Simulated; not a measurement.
A one-shot G0W0 calculation of Zn2TeS as one 4-atom ordering (P3m1) on the wurtzite lattice with the program, at the level G0W0@r2SCAN with 360 empty bands, a screening cutoff of 140 eV and a 6×6×2 mesh. The geometry is the r2SCAN minimum.

```yaml
crystal:
  lattice:
    - [4.0696257497, 0.0, 0.0]
    - [-2.0348128749, 3.5243992832, 0.0]
    - [0.0, 0.0, 6.685220692]
  atoms:
    - { symbol: S, position: [0.6666666667, 0.3333333333, 0.0012969112] }
    - { symbol: Te, position: [0.3333333333, 0.6666666667, 0.4955578742] }
    - { symbol: Zn, position: [0.6666666667, 0.3333333333, 0.6531871409] }
    - { symbol: Zn, position: [0.3333333333, 0.6666666667, 0.0999580737] }
kpoints:
  mp_grid: { grid: [6, 6, 2] }
hamiltonian:
  xc: r2scan
scf:
  occupations: { method: fixed }
gw:
  n_empty_bands: 360
  ecut_chi: 140
  qp_bands: [v2, c2]
  qp_kpoints: band_edges
  screening: { model: contour_deformation }
```

Command: `dft run input.yaml --threads 2 --pin off --max-ram 3686MiB --backend cpu --events-out ev --progress --plain --runs-dir out`. It ended after 8.5 min on 2 threads of Arm Neoverse V1, with other jobs on the host; peak host memory 1.4 GiB.

This run was cut off by the job's limit, with no fault in the log:
```
Functional definition: r2SCAN
Crystal: 4 atoms, lattice volume = 95.886 Å³
Basis set: ecut = 500 eV, 2443 PW (Γ)
Bands: 28, of which v1, the nominal top of the filled ones, is band 23 counted from 1 (22 counted from 0)
Symmetry: 6 space group operations
Space group: P3m1 (ITA 156)
k-points: 14 of 72 (time reversal used)
preconditioner: auto → Resta (q_TF=auto, 2.414 Å⁻¹)  ε∞=5.2  [ℏωp=22.8 eV]
SCF 1 converged in 9 iterations: F = -14554.726727 eV  dr2 = 4.97e-9
NSCF: frozen V_eff on 14 k-points
G₀W₀ screening: q 1/14
G₀W₀ screening: q 2/14 (q-point 11)
G₀W₀ screening: q 3/14 (q-point 12)
G₀W₀ screening: q 4/14 (q-point 3)
G₀W₀ screening: q 5/14 (q-point 4)
G₀W₀ screening: q 6/14 (q-point 5)
G₀W₀ screening: q 7/14 (q-point 6)
G₀W₀ screening: q 8/14 (q-point 9)
```

Question: How far had it got?

Answer: The ground state was done; the run was in the screening, at q point 8 of 14, with 360 empty bands and a screening cutoff of 140 eV. Fewer bands, a lower cutoff or a coarser mesh shorten that stage.

The structure was generated, not taken from experiment, and needn't be the ground state; spin polarisation is off.

No spin-orbit coupling is included; it can move band edges with weight on the heavy atoms by tenths of an eV.
